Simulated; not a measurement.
KBH4 — K-41 NMR of the central transition

Cell: an entry of the Crystallography Open Database (COD), ions relaxed with PBE at fixed cell.

Space group P4_2/nmc:1 (No. 137); a = 4.6836, c = 6.5707 Å.

```csv
site,Wyckoff,site symmetry,x,y,z
K,2a,-4m2,0.0000,0.0000,0.0000
B,2b,-4m2,0.0000,0.0000,0.5000
H,8g,.m.,0.5000,0.2857,0.8922
```

One atom of each set is listed.

Method: Kohn–Sham DFT, r2SCAN, plane waves and PAW, scalar-relativistic, 500 eV cutoff, Γ-centred 6×6×4 k-points, Fermi–Dirac smearing 0.02 eV.

K-41 has I = 3/2 and Q = 73.40 mb (Pyykkö 2018); at 7.05 T its Larmor frequency is ν₀ = 7.7 MHz. Only the quadrupole interaction is simulated: positions count from each site's isotropic chemical shift, and J coupling is left out, as are shift anisotropy and dipolar coupling, which fast spinning averages.

Simulated pattern of one K site (fast magic-angle spinning, Gaussian broadening 0.02 kHz):

```tsv
offset (kHz)	height
-0.7983	0
-0.7796	0
-0.7608	3
-0.7421	4
-0.7233	4
-0.7046	4
-0.6858	5
-0.6671	5
-0.6483	5
-0.6296	5
-0.6108	5
-0.5921	5
-0.5733	5
-0.5546	5
-0.5358	6
-0.5171	6
-0.4983	11
-0.4796	66
-0.4608	71
-0.4421	48
-0.4233	41
-0.4045	37
-0.3858	35
-0.3670	33
-0.3483	33
-0.3295	32
-0.3108	32
-0.2920	32
-0.2733	33
-0.2545	34
-0.2358	35
-0.2170	37
-0.1983	39
-0.1795	43
-0.1608	50
-0.1420	63
-0.1233	100
-0.1045	66
-0.0858	3
-0.0670	0
```

Task: Which |C_Q| and η does the pattern imply?

Result: The pattern spans 0.656 kHz before broadening and its centre of gravity is at -0.306 kHz, which fixes P_Q; the places of the horns and steps fix η. That gives P_Q = 0.307 MHz, |C_Q| = 0.307 MHz and η = 0.00. The sign of C_Q can't be read from the pattern.

An axis of threefold or higher order runs through K, so V_zz lies along it and η is zero.

The run took 14 s of wall time (15 s of CPU time) and 0.75 GiB at its peak, on 1 thread of Intel Xeon Platinum 8375C CPU @ 2.90GHz (Ice Lake) (x86_64; 2 cores open to the job, memory cap 2.5 GiB, no GPU), a shared host with a load of 0.2 a core.
